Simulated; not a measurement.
# GeS: a single-point run

Wanted: a converged single-point run for GeS, and a check of what comes out. The structure is shown as the input types it. The cell is built on a prototype (rocksalt) and needn't be the phase found in nature.

Computed with an electronic-structure code (density functional or hybrid calculation with the settings of its input, plane waves (as first typed), unless a step's input says otherwise).

3 further runs of the same task are left out: 1 for a known fault of the program, 2 that didn't finish.

## Step 1: The system as given

Symmetry: Fm-3m, No. 225, cubic system. Conventional cell: a = 5.393 Å, b = 5.393 Å, c = 5.393 Å, α = 90.00°, β = 90.00°, γ = 90.00°. Ge (site symmetry m-3m) is surrounded by 6 S at 2.70 Å. S (site symmetry m-3m) is surrounded by 6 Ge at 2.70 Å.

As a file:

```cif
data_structure
_symmetry_space_group_name_H-M 'P 1'
_symmetry_Int_Tables_number 1
_cell_length_a 3.8137
_cell_length_b 3.8137
_cell_length_c 3.8137
_cell_angle_alpha 60.000
_cell_angle_beta 60.000
_cell_angle_gamma 60.000
_cell_volume 39.22
loop_
_atom_site_label
_atom_site_type_symbol
_atom_site_fract_x
_atom_site_fract_y
_atom_site_fract_z
_atom_site_occupancy
Ge1 Ge 0.00000 0.00000 0.00000 1
S1 S 0.50000 0.50000 0.50000 1
```

## Step 2: The run

input.yaml reads:

```yaml
crystal:
  lattice:
    - [0.0, 2.696718612, 2.696718612]
    - [2.696718612, 0.0, 2.696718612]
    - [2.696718612, 2.696718612, 0.0]
  atoms:
    - { symbol: Ge, position: [0.0, 0.0, 0.0] }
    - { symbol: S, position: [0.5, 0.5, 0.5] }
kpoints:
  mp_grid: { grid: [4, 4, 4] }
hamiltonian:
  xc: hse06
scf:
  occupations: { method: fixed }
  n_extra_bands: 4
  n_bands: 12
output:
  forces: true
  stress: true
  eigenvalues: true
```

Launch:

```
$ dft run input.yaml --threads 4 --pin off --max-ram 3686MiB --backend cpu --events-out ev --progress --plain --runs-dir out
```

The log of the run:

```text
Error: YAML parse error: error: line 16 column 3: unknown field `n_bands`, expected one of max_iter, algorithm, n_extra_bands, self_checks, convergence, lower_state_search, omitted_lower_state_checks, lower_solution_reach, mixing, occupations, eigensolver, initial_density, exx
  --> <input>:16:3
   |
14 |   occupations: { method: fixed }
15 |   n_extra_bands: 4
16 |   n_bands: 12
   |   ^ unknown field `n_bands`, expected one of max_iter, algorithm, n_extra_bands, self_checks, convergence, lower_state_search, omitted_lower_state_checks, lower_solution_reach, mixing, occupations, eigensolver, initial_density, exx
17 | output:
18 |   forces: true
   |
```

It took 0.01 s on 4 threads of Arm Neoverse V2, shared host; peak memory 0.05 GiB.

## Step 3: What went wrong

Nothing was computed: the input was turned down at the start. Its message: «line 16 column 3: unknown field `n_bands`, expected one of max_iter, algorithm, n_extra_bands, self_checks, convergence, ...»

The suspect setting: scf.n_bands is 12. The key belongs to a different code's input format, or to another block.

The cure: delete scf.n_bands.

## Step 4: Again, with the input mended

Edit input.yaml of step 2 so:

```diff
@@ -15,3 +15,2 @@
   n_extra_bands: 4
-  n_bands: 12
 output:
```

Launch:

```
$ dft run input.yaml --threads 4 --pin off --max-ram 3686MiB --backend cpu --events-out ev --progress --plain --runs-dir out
```

Excerpt of the output:

```text
[...]
Basis set: ecut = 420 eV, 749 PW (Γ), exchange–correlation on 54×54×54 points (8 copies of the dense FFT grid, shifted against one another)
[...]
k-points: 8 of 64
[...]
SCF iter   1: F=—  HF=-5197.467574 eV  |F-HF|=—  |Δ(HF+E_count)|=         —  Δρ=2.76e-3  dr2=3.14e-3  ethr=1.77e-3  ⟨swp⟩=8.1  Hψ=500  notcnv=0
preconditioner: auto → none  [insulator: Δε(μ)=0.210 eV  Ē_g=19.815 eV  n_scr=14 (ndim 8)  ℏωp=26.5 eV  f_vac=0.000]
SCF iter   2: F=—  HF=-5197.467486 eV  |F-HF|=—  |Δ(HF+E_count)|=   8.88e-5  Δρ=1.45e-3  dr2=5.24e-4  ethr=1.57e-5  ⟨swp⟩=4.1  Hψ=328  notcnv=0  defer=3
[...]
SCF iter   3: F=—  HF=-5198.604321 eV  |F-HF|=—  |Δ(HF+E_count)|=   3.48e-7  Δρ=1.02e-5  dr2=1.76e-8  ethr=1.63e-10  ⟨swp⟩=4.0  Hψ=427  notcnv=0
SCF iter   4: F=-5198.604321 eV  HF=-5198.604321 eV  |F-HF|=2.56e-9  |Δ(HF+E_count)|=   1.41e-7  Δρ=2.22e-6  dr2=2.55e-9  ethr=7.33e-11  ⟨swp⟩=4.0  Hψ=397  notcnv=0
[...]
Free energy (F): -5198.604321 eV
[...]
E sigma→0 (E₀):  -5198.604321 eV
Fermi energy:    9.149452 eV
[...]
  P = ⅓ Tr σ = -1.9064 GPa (-19.064 kbar)
[...]
```

Run time: 3.7 s. Hardware: 4 threads of Arm Neoverse V2, shared host; peak memory 0.54 GiB.

## Step 5: What came out

```
                           quantity                                      value
                          first try                                    refused
                              cause  a key that the program doesn't have there
                         second try                   converged, 14 SCF cycles
energy (zero set by the potentials)                              -5198.6043 eV
                           pressure                                  -1.91 GPa
                    gap on the mesh                                    0.11 eV
                      largest force                                 0.000 eV/Å
```

With the input mended the run converges in 14 SCF cycles.
